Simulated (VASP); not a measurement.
# H4CN2O: electric field gradients with r2SCAN

Crystal: H4CN2O.

```
H C N O
1.0
     5.57800    0.00000    0.00000
     0.00000    5.57800    0.00000
     0.00000    0.00000    4.68600
H C N O
8 2 4 2
Direct
  0.25971 0.75971 0.28423
  0.75971 0.74029 0.71577
  0.74029 0.24029 0.28423
  0.24029 0.25971 0.71577
  0.14358 0.64358 0.96293
  0.64358 0.85642 0.03707
  0.85642 0.35642 0.96293
  0.35642 0.14358 0.03707
  0.00000 0.50000 0.33030
  0.50000 0.00000 0.66970
  0.14598 0.64598 0.18041
  0.64598 0.85402 0.81959
  0.85402 0.35402 0.18041
  0.35402 0.14598 0.81959
  0.00000 0.50000 0.60189
  0.50000 0.00000 0.39811
```

The cell comes from a database or a generator and needn't be the stable form of this composition.

```
Program                : VASP 6.6.1
Task                   : electric field gradients
Functional             : r2SCAN
Potentials or basis    : VASP PAW PBE potentials, release 64 (H, C, N, O)
Cutoff                 : 520 eV
k mesh                 : 4 × 4 × 5
Occupations            : fermi-dirac, width 0.02 eV
Spin                   : no spin polarisation
Dipole correction      : no
Further INCAR settings : LREAL = Auto; ALGO = Normal; EDIFF = 1e-08; NBANDS = 38
```

| Item | Value |
| --- | --- |
| Pressure | -1.9 GPa |
| Largest force | 0.284 eV/Å |
| Band gap on the k mesh | 5.56 eV, direct |

Forces in eV/Å, atoms in the order of the input:
```
H   -0.182 -0.182 -0.121
H   -0.182  0.182  0.121
H    0.182  0.182 -0.121
H    0.182 -0.182  0.121
H   -0.011 -0.011  0.269
H   -0.011  0.011 -0.269
H    0.011  0.011  0.269
H    0.011 -0.011 -0.269
C    0.000  0.000 -0.108
C    0.000  0.000  0.108
N    0.034  0.034 -0.019
N    0.034 -0.034  0.019
N   -0.034 -0.034 -0.019
N   -0.034  0.034  0.019
O    0.000  0.000 -0.177
O    0.000  0.000  0.177
```

Stress tensor (GPa, compression positive):
```
-1.47  0.00  0.00
 0.00 -1.47  0.00
 0.00  0.00 -2.86
```

Levels at points of the mesh, in eV from the valence-band top:
```
           k point  band 21  band 22  band 23  band 24  band 25  band 26  band 27  band 28
(0.00, 0.00, 0.00)    -1.07    -0.64    -0.64     0.00     5.56     6.42     6.42     8.49
(0.50, 0.00, 0.00)    -0.77    -0.77    -0.32    -0.32     6.16     6.16     7.22     7.22
(0.50, 0.50, 0.00)    -0.69    -0.69    -0.25    -0.25     6.05     6.05     7.64     7.64
```

Electric field gradients, principal values (V/Å²):
| atom | Vxx | Vyy | Vzz |
| --- | --- | --- | --- |
| 1 H | -12.977 | -19.228 | 32.205 |
| 2 H | -12.977 | -19.228 | 32.205 |
| 3 H | -12.977 | -19.228 | 32.205 |
| 4 H | -12.977 | -19.228 | 32.205 |
| 5 H | -13.332 | -19.553 | 32.885 |
| 6 H | -13.332 | -19.553 | 32.885 |
| 7 H | -13.332 | -19.553 | 32.885 |
| 8 H | -13.332 | -19.553 | 32.885 |
| 9 C | -18.105 | -20.110 | 38.215 |
| 10 C | -18.105 | -20.110 | 38.215 |
| 11 N | 26.385 | 50.587 | -76.972 |
| 12 N | 26.385 | 50.587 | -76.972 |
| 13 N | 26.385 | 50.587 | -76.972 |
| 14 N | 26.385 | 50.587 | -76.972 |
| 15 O | -1.634 | -126.301 | 127.935 |
| 16 O | -1.634 | -126.301 | 127.935 |

Run time: 7.8 min on 1 thread of Intel(R) Xeon(R) Platinum 8259CL CPU @ 2.50GHz (Skylake/Cascade Lake) (shared host), peak memory 0.29 GiB.

Caveat: the PAW data sets were made with another functional, which shifts forces and pressure a little; an odd mesh through Γ misses points on the zone boundary, where band edges often lie. r2SCAN opens gaps a little over a GGA but as a rule still falls short of measured ones.
